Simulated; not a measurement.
# Hf/AlN/Zr: conductance against the thickness of the layer, part 5 of 6

Wanted: T(E), the conductance and its decay constant for Hf/AlN/Zr. The lower electrode is Hf hcp(0001), the upper one Zr hcp(0001); the barrier is AlN zinc blende(111) (whole bilayers). In the first transport cell, after relaxation, the nearest pair of electrode and barrier is Hf–N at 2.10 Å, along the normal, at the lower face and Zr–Al at 3.28 Å, at a slant, at the upper one. All share a net of side 3.2 Å, which strains the lower electrode by +0.0 %, the upper one by -0.9 % and the barrier by +2.9 %, against typed lattice constants near PBE's. The first steps treat the bulk electrodes alone.

PBE DFT, plane waves, PAW files (the session's first sound run).

So far, transmission at the Fermi level (a spin, zone mean): step 5 (the open system: T(E)) 9.5e-4; step 6 (conductance on a fine mesh, atomic planes in the barrier 4, gap between the …) 0.0164; step 7 (conductance, 28 atoms) 0.00119. Also channels of the lower lead: step 5 0.708; step 7 0.673.

## (8) Conductance on a fine mesh, atomic planes in the barrier 8, gap between the electrodes 13.01 Å

Level of this step: PBE DFT, plane waves, PAW files; ballistic transmission by layer matching between semi-infinite leads.

System of this step: Hf/AlN/Zr. The cell holds 30 atoms: 11 Hf, 4 N, 4 Al and 11 Zr. Its edges and angles: a = 3.200 Å, b = 3.200 Å, c = 78.507 Å, α = 90.0°, β = 90.0°, γ = 120.0°. Regions: left electrode, 11 atoms (11 Hf); barrier, 8 atoms (4 N and 4 Al); right electrode, 11 atoms (11 Zr). Vacuum lies along c.

Barrier layers are added or taken out in the middle, and the relaxed faces stay.

The input, input.yaml:

```yaml
crystal:
  lattice:
    - [3.2, 0.0, 0.0]
    - [-1.6, 2.7712812921, 0.0]
    - [0.0, 0.0, 78.506742664]
  atoms:
    - { symbol: Hf, position: [0.33333333, 0.66666667, 0.0891643159] }
    - { symbol: Hf, position: [0.0, 0.0, 0.1215091757] }
    - { symbol: Hf, position: [0.33333333, 0.66666667, 0.1538540356] }
    - { symbol: Hf, position: [0.0, 0.0, 0.1861988954] }
    - { symbol: Hf, position: [0.33333333, 0.66666667, 0.2185437553] }
    - { symbol: Hf, position: [0.0, 0.0, 0.2508886151] }
    - { symbol: Hf, position: [0.33333333, 0.66666667, 0.283233475] }
    - { symbol: Hf, position: [0.0, 0.0, 0.3155783348] }
    - { symbol: Hf, position: [0.33333333, 0.66666667, 0.3479231947] }
    - { symbol: Hf, position: [0.0, 0.0, 0.3802680545] }
    - { symbol: Hf, position: [0.33333333, 0.66666667, 0.4138540181] }
    - { symbol: "N", position: [0.33333333, 0.66666667, 0.4405640517] }
    - { symbol: Al, position: [0.66666667, 0.33333333, 0.4480495046] }
    - { symbol: "N", position: [0.66666667, 0.33333333, 0.4722817034] }
    - { symbol: Al, position: [0.0, 0.0, 0.4801869178] }
    - { symbol: "N", position: [0.0, 0.0, 0.5044155766] }
    - { symbol: Al, position: [0.33333333, 0.66666667, 0.512320791] }
    - { symbol: "N", position: [0.33333333, 0.66666667, 0.5365494499] }
    - { symbol: Al, position: [0.66666667, 0.33333333, 0.5450621581] }
    - { symbol: Zr, position: [0.0, 0.0, 0.5796300454] }
    - { symbol: Zr, position: [0.33333333, 0.66666667, 0.6117258507] }
    - { symbol: Zr, position: [0.0, 0.0, 0.6449602766] }
    - { symbol: Zr, position: [0.33333333, 0.66666667, 0.6781947025] }
    - { symbol: Zr, position: [0.0, 0.0, 0.7114291285] }
    - { symbol: Zr, position: [0.33333333, 0.66666667, 0.7446635544] }
    - { symbol: Zr, position: [0.0, 0.0, 0.7778979804] }
    - { symbol: Zr, position: [0.33333333, 0.66666667, 0.8111324063] }
    - { symbol: Zr, position: [0.0, 0.0, 0.8443668323] }
    - { symbol: Zr, position: [0.33333333, 0.66666667, 0.8776012582] }
    - { symbol: Zr, position: [0.0, 0.0, 0.9108356841] }
kpoints:
  mp_grid: { grid: [12, 12, 1] }
scf:
  occupations: { method: fermi_dirac, width: 0.1 }
  max_iter: 150
hamiltonian:
  xc: pbe
output:
  transmission:
    kmesh: [30, 30]
    e_range: [-0.26, 0.27]
    de: 0.0375
    leads: [[4, 6], [24, 26]]
```

Command:

```sh
$ dft run input.yaml --threads 4 --pin off --max-ram 10240MiB --backend cpu --events-out ev --progress --plain --runs-dir out
```

Numbers of over 12 decimals in the logs are rounded to 6 here.

What it wrote:

```text
[...]
Crystal: 30 atoms, lattice volume = 696.206 Å³
Basis set: ecut = 420 eV, 13799 PW (Γ)
Bands: 270, of which v1, the nominal top of the filled ones, is band 225 counted from 1 (224 counted from 0)
Symmetry: 6 space group operations
[...]
k-points: 19 of 144 (time reversal used)
[...]
channels       : 6.733333e-1 a spin
[...]
slowest decay  : 0.0548 /Å at (0.2000, 0.0000)
[...]
filled         : 40.6 meV under the level at which it is neutral
    channels       : 6.688889e-1 a spin
[...]
slowest decay  : 0.0308 /Å at (0.2000, 0.2000)
  junction   : crystal 0 to crystal 1, 20.27 to 55.25 Å
    transmission   : 2.535721e-4 a spin
[...]
resistance     : 4.4037e0 Ω µm² beyond half of each lead's own
[key lines of the parts left out:]
SCF converged after 11 iterations
Free energy (F): -222651.114132 eV
Fermi energy:    12.665737 eV
```

Elapsed: 11 min, on 4 threads of Arm Neoverse V1, shared host; peak memory 5.1 GiB; 35 min of CPU time.

G = 2.3e11 S/m² (1/G = 4.41 Ω µm²), 0.21 times the step before of this kind. The largest error estimate is 53 %, from the leads' potential steps. In the worse lead the potential repeats within 32 meV, which the program flags as too much for a lead, so G carries that doubt.

## (9) Conductance on a fine mesh, atomic planes in the barrier 10, gap between the electrodes 15.54 Å

System of this step: Hf/AlN/Zr. The cell holds 32 atoms: 11 Hf, 5 N, 5 Al and 11 Zr. Cell: a = 3.200 Å, b = 3.200 Å, c = 81.029 Å, α = 90.0°, β = 90.0°, γ = 120.0°. Regions: left electrode, 11 atoms (11 Hf); barrier, 10 atoms (5 N and 5 Al); right electrode, 11 atoms (11 Zr). Vacuum lies along c.

Barrier layers are added or taken out in the middle, and the relaxed faces stay.

The input, input.yaml:

```yaml
crystal:
  lattice:
    - [3.2, 0.0, 0.0]
    - [-1.6, 2.7712812921, 0.0]
    - [0.0, 0.0, 81.0294683809]
  atoms:
    - { symbol: Hf, position: [0.33333333, 0.66666667, 0.0863883244] }
    - { symbol: Hf, position: [0.0, 0.0, 0.1177261776] }
    - { symbol: Hf, position: [0.33333333, 0.66666667, 0.1490640309] }
    - { symbol: Hf, position: [0.0, 0.0, 0.1804018841] }
    - { symbol: Hf, position: [0.33333333, 0.66666667, 0.2117397374] }
    - { symbol: Hf, position: [0.0, 0.0, 0.2430775906] }
    - { symbol: Hf, position: [0.33333333, 0.66666667, 0.2744154439] }
    - { symbol: Hf, position: [0.0, 0.0, 0.3057532971] }
    - { symbol: Hf, position: [0.33333333, 0.66666667, 0.3370911504] }
    - { symbol: Hf, position: [0.0, 0.0, 0.3684290036] }
    - { symbol: Hf, position: [0.33333333, 0.66666667, 0.4009693207] }
    - { symbol: "N", position: [0.33333333, 0.66666667, 0.4268477792] }
    - { symbol: Al, position: [0.66666667, 0.33333333, 0.4341001843] }
    - { symbol: "N", position: [0.66666667, 0.33333333, 0.4575779515] }
    - { symbol: Al, position: [0.0, 0.0, 0.4652370494] }
    - { symbol: "N", position: [0.0, 0.0, 0.4887113869] }
    - { symbol: Al, position: [0.33333333, 0.66666667, 0.4963704848] }
    - { symbol: "N", position: [0.33333333, 0.66666667, 0.5198448222] }
    - { symbol: Al, position: [0.66666667, 0.33333333, 0.5275039201] }
    - { symbol: "N", position: [0.66666667, 0.33333333, 0.5509782576] }
    - { symbol: Al, position: [0.0, 0.0, 0.559225936] }
    - { symbol: Zr, position: [0.33333333, 0.66666667, 0.5927176062] }
    - { symbol: Zr, position: [0.66666667, 0.33333333, 0.6238141588] }
    - { symbol: Zr, position: [0.33333333, 0.66666667, 0.6560138829] }
    - { symbol: Zr, position: [0.66666667, 0.33333333, 0.688213607] }
    - { symbol: Zr, position: [0.33333333, 0.66666667, 0.7204133311] }
    - { symbol: Zr, position: [0.66666667, 0.33333333, 0.7526130552] }
    - { symbol: Zr, position: [0.33333333, 0.66666667, 0.7848127792] }
    - { symbol: Zr, position: [0.66666667, 0.33333333, 0.8170125033] }
    - { symbol: Zr, position: [0.33333333, 0.66666667, 0.8492122274] }
    - { symbol: Zr, position: [0.66666667, 0.33333333, 0.8814119515] }
    - { symbol: Zr, position: [0.33333333, 0.66666667, 0.9136116756] }
kpoints:
  mp_grid: { grid: [12, 12, 1] }
scf:
  occupations: { method: fermi_dirac, width: 0.1 }
  max_iter: 150
hamiltonian:
  xc: pbe
output:
  transmission:
    kmesh: [30, 30]
    e_range: [-0.26, 0.27]
    de: 0.0375
    leads: [[4, 6], [26, 28]]
```

What it wrote:

```text
[...]
Crystal: 32 atoms, lattice volume = 718.577 Å³
Basis set: ecut = 420 eV, 14239 PW (Γ)
Bands: 275, of which v1, the nominal top of the filled ones, is band 229 counted from 1 (228 counted from 0)
Symmetry: 6 space group operations
[...]
k-points: 19 of 144 (time reversal used)
[...]
channels       : 6.733333e-1 a spin
[...]
slowest decay  : 0.0548 /Å at (0.2000, 0.0000)
[...]
filled         : 39.8 meV under the level at which it is neutral
    channels       : 6.555556e-1 a spin
[...]
slowest decay  : 0.0294 /Å at (0.2000, 0.2000)
  junction   : crystal 0 to crystal 1, 20.27 to 58.98 Å
    transmission   : 3.444713e-5 a spin
[...]
resistance     : 3.6343e1 Ω µm² beyond half of each lead's own
[key lines of the parts left out:]
SCF converged after 12 iterations
Free energy (F): -223575.277353 eV
Fermi energy:    12.534551 eV
```

Run time: 11 min. Hardware: 4 threads; peak memory 5.3 GiB; 35 min of CPU time.

One spin. Table of transmission, zone mean by energy, zero at the Fermi level:

| energy (eV) | transmission, zone mean |
| --- | --- |
| -0.260 | 5.7e-5 |
| -0.223 | 5.8e-5 |
| -0.185 | 5.7e-5 |
| -0.147 | 5.1e-5 |
| -0.110 | 4.3e-5 |
| -0.072 | 3.9e-5 |
| -0.035 | 3.5e-5 |
| 0.003 | 3.4e-5 |
| 0.040 | 2.8e-5 |
| 0.077 | 2.5e-5 |
| 0.115 | 2.2e-5 |
| 0.152 | 2.2e-5 |
| 0.190 | 2.7e-5 |
| 0.228 | 4.6e-5 |
| 0.265 | 6.6e-5 |

G = 2.8e10 S/m² (1/G = 36.3 Ω µm²), 0.12 times the step before of this kind. Apart from band edges and resonances, the largest error estimate is 33 %, from the leads' potential steps. For edges and narrow resonances that could lie between the energies solved the program puts 1142 %, while dropping every other energy moves G by 0.8 %. In the worse lead the potential repeats within 32 meV, which the program flags as too much for a lead, so G carries that doubt.

## (10) Conductance on a fine mesh, atomic planes in the barrier 12, gap between the electrodes 18.06 Å

System of this step: Hf/AlN/Zr. The cell holds 34 atoms: 11 Hf, 6 N, 6 Al and 11 Zr. Its edges and angles: a = 3.200 Å, b = 3.200 Å, c = 83.552 Å, α = 90.0°, β = 90.0°, γ = 120.0°. Regions: left electrode, 11 atoms (11 Hf); barrier, 12 atoms (6 N and 6 Al); right electrode, 11 atoms (11 Zr). Vacuum lies along c.

Barrier layers are added or taken out in the middle, and the relaxed faces stay.

The input, input.yaml:

```yaml
crystal:
  lattice:
    - [3.2, 0.0, 0.0]
    - [-1.6, 2.7712812921, 0.0]
    - [0.0, 0.0, 83.5521940978]
  atoms:
    - { symbol: Hf, position: [0.33333333, 0.66666667, 0.0837799662] }
    - { symbol: Hf, position: [0.0, 0.0, 0.1141716228] }
    - { symbol: Hf, position: [0.33333333, 0.66666667, 0.1445632794] }
    - { symbol: Hf, position: [0.0, 0.0, 0.1749549359] }
    - { symbol: Hf, position: [0.33333333, 0.66666667, 0.2053465925] }
    - { symbol: Hf, position: [0.0, 0.0, 0.2357382491] }
    - { symbol: Hf, position: [0.33333333, 0.66666667, 0.2661299057] }
    - { symbol: Hf, position: [0.0, 0.0, 0.2965215622] }
    - { symbol: Hf, position: [0.33333333, 0.66666667, 0.3269132188] }
    - { symbol: Hf, position: [0.0, 0.0, 0.3573048754] }
    - { symbol: Hf, position: [0.33333333, 0.66666667, 0.3888626893] }
    - { symbol: "N", position: [0.33333333, 0.66666667, 0.4139597889] }
    - { symbol: Al, position: [0.66666667, 0.33333333, 0.4209932191] }
    - { symbol: "N", position: [0.66666667, 0.33333333, 0.4437621125] }
    - { symbol: Al, position: [0.0, 0.0, 0.4511899561] }
    - { symbol: "N", position: [0.0, 0.0, 0.4739555232] }
    - { symbol: Al, position: [0.33333333, 0.66666667, 0.4813833668] }
    - { symbol: "N", position: [0.33333333, 0.66666667, 0.504148934] }
    - { symbol: Al, position: [0.66666667, 0.33333333, 0.5115767776] }
    - { symbol: "N", position: [0.66666667, 0.33333333, 0.5343423448] }
    - { symbol: Al, position: [0.0, 0.0, 0.5417701884] }
    - { symbol: "N", position: [0.0, 0.0, 0.5645357555] }
    - { symbol: Al, position: [0.33333333, 0.66666667, 0.5725344083] }
    - { symbol: Zr, position: [0.66666667, 0.33333333, 0.6050148508] }
    - { symbol: Zr, position: [0.0, 0.0, 0.6351724924] }
    - { symbol: Zr, position: [0.66666667, 0.33333333, 0.666399997] }
    - { symbol: Zr, position: [0.0, 0.0, 0.6976275016] }
    - { symbol: Zr, position: [0.66666667, 0.33333333, 0.7288550062] }
    - { symbol: Zr, position: [0.0, 0.0, 0.7600825108] }
    - { symbol: Zr, position: [0.66666667, 0.33333333, 0.7913100154] }
    - { symbol: Zr, position: [0.0, 0.0, 0.82253752] }
    - { symbol: Zr, position: [0.66666667, 0.33333333, 0.8537650246] }
    - { symbol: Zr, position: [0.0, 0.0, 0.8849925292] }
    - { symbol: Zr, position: [0.66666667, 0.33333333, 0.9162200338] }
kpoints:
  mp_grid: { grid: [12, 12, 1] }
scf:
  occupations: { method: fermi_dirac, width: 0.1 }
  max_iter: 150
hamiltonian:
  xc: pbe
output:
  transmission:
    kmesh: [30, 30]
    e_range: [-0.26, 0.27]
    de: 0.0375
    leads: [[4, 6], [28, 30]]
```

What it wrote:

```text
[...]
Crystal: 34 atoms, lattice volume = 740.949 Å³
Basis set: ecut = 420 eV, 14691 PW (Γ)
Bands: 280, of which v1, the nominal top of the filled ones, is band 233 counted from 1 (232 counted from 0)
Symmetry: 6 space group operations
[...]
k-points: 19 of 144 (time reversal used)
[...]
channels       : 6.733333e-1 a spin
[...]
slowest decay  : 0.0560 /Å at (0.2000, 0.0000)
[...]
filled         : 40.6 meV under the level at which it is neutral
    channels       : 6.688889e-1 a spin
[...]
slowest decay  : 0.0309 /Å at (0.2000, 0.2000)
  junction   : crystal 0 to crystal 1, 19.12 to 60.29 Å
    transmission   : 5.889772e-6 a spin
[...]
resistance     : 1.8778e2 Ω µm² beyond half of each lead's own
[key lines of the parts left out:]
SCF converged after 12 iterations
Free energy (F): -224499.440272 eV
Fermi energy:    12.411316 eV
```

Elapsed: 13 min, on 4 threads; peak memory 5.5 GiB; 37 min of CPU time.

G = 5.3e9 S/m² (1/G = 188 Ω µm²), 0.19 times the step before of this kind. Apart from band edges and resonances, the largest error estimate is 69 %, from the leads' potential steps. For edges and narrow resonances that could lie between the energies solved the program puts 680 %, while dropping every other energy moves G by 0.8 %. In the worse lead the potential repeats within 87 meV, which the program flags as too much for a lead, so G carries that doubt.

## (11) Comparing the runs

Times are for 4 threads of Arm Neoverse V1, shared host. The series side by side:

| no. | gap between the electrodes (Å) | junction conductance (S/m²) | resistance-area product beyond the leads (Ω um²) | time | memory (GiB) |
| --- | --- | --- | --- | --- | --- |
| 1 | 7.97 | 1.43e13 | 0.06829 | 9.8 min | 4.7 |
| 2 | 10.49 | 1.07e12 | 0.9320 | 10 min | 4.8 |
| 3 | 13.01 | 2.27e11 | 4.404 | 11 min | 5.1 |
| 4 | 15.54 | 2.75e10 | 36.34 | 11 min | 5.3 |
| 5 | 18.06 | 5.33e9 | 187.8 | 13 min | 5.5 |

The runs together. Table of transmission, zone mean by energy, zero at the Fermi level:

| energy (eV) | 7.97 | 10.49 | 13.01 | 15.54 | 18.06 |
| --- | --- | --- | --- | --- | --- |
| -0.260 | 0.0172 | 0.00261 | 3.7e-4 | 5.7e-5 | 9.0e-6 |
| -0.223 | 0.0167 | 0.00255 | 3.7e-4 | 5.8e-5 | 9.3e-6 |
| -0.185 | 0.0162 | 0.00238 | 3.6e-4 | 5.7e-5 | 9.5e-6 |
| -0.147 | 0.0149 | 0.00198 | 3.2e-4 | 5.1e-5 | 8.6e-6 |
| -0.110 | 0.0135 | 0.00163 | 2.7e-4 | 4.3e-5 | 7.6e-6 |
| -0.072 | 0.0132 | 0.00144 | 2.5e-4 | 3.9e-5 | 6.9e-6 |
| -0.035 | 0.0140 | 0.00132 | 2.4e-4 | 3.5e-5 | 6.3e-6 |
| 0.003 | 0.0164 | 0.00119 | 2.5e-4 | 3.4e-5 | 5.9e-6 |
| 0.040 | 0.0180 | 0.00111 | 2.7e-4 | 2.8e-5 | 5.8e-6 |
| 0.077 | 0.0224 | 0.00106 | 3.5e-4 | 2.5e-5 | 6.1e-6 |
| 0.115 | 0.0272 | 0.00113 | 4.1e-4 | 2.2e-5 | 6.1e-6 |
| 0.152 | 0.0280 | 0.00141 | 4.0e-4 | 2.2e-5 | 6.1e-6 |
| 0.190 | 0.0294 | 0.00199 | 4.9e-4 | 2.7e-5 | 7.4e-6 |
| 0.228 | 0.0344 | 0.00254 | 7.9e-4 | 4.6e-5 | 1.1e-5 |
| 0.265 | 0.0345 | 0.00426 | 0.00124 | 6.6e-5 | 1.2e-5 |

## (12) Decay with thickness

This step: Fit of the logarithm of the conductance against the barrier's thickness, from PBE DFT, plane waves, PAW files.

No new run: the logarithm is fitted against the thickness.

This step gave:

```yaml
decay_constant_of_the_conductance: 0.77 Å⁻¹
r_m_s_misfit_of_ln_g: 0.23
```

From the end points alone, β = ln(1.43e+13 / 5.33e+09) / 10.09 Å = 7.89 / 10.09 Å = 0.78 Å⁻¹. One end point carries an error estimate of 69 %; a factor of 1.7 on it would move β by 0.05 Å⁻¹.

(Continued in part 6 of 6.)

[Logs are printed without paths, hosts, clocks, repeated set-up lines and the standing remarks that a program may print on its own settings, such as how far it seeks lower states.]

[Hosts, paths, dates, database ids (printed as entryN), source tags and the programs' standing remarks are cut or masked in the printed files.]
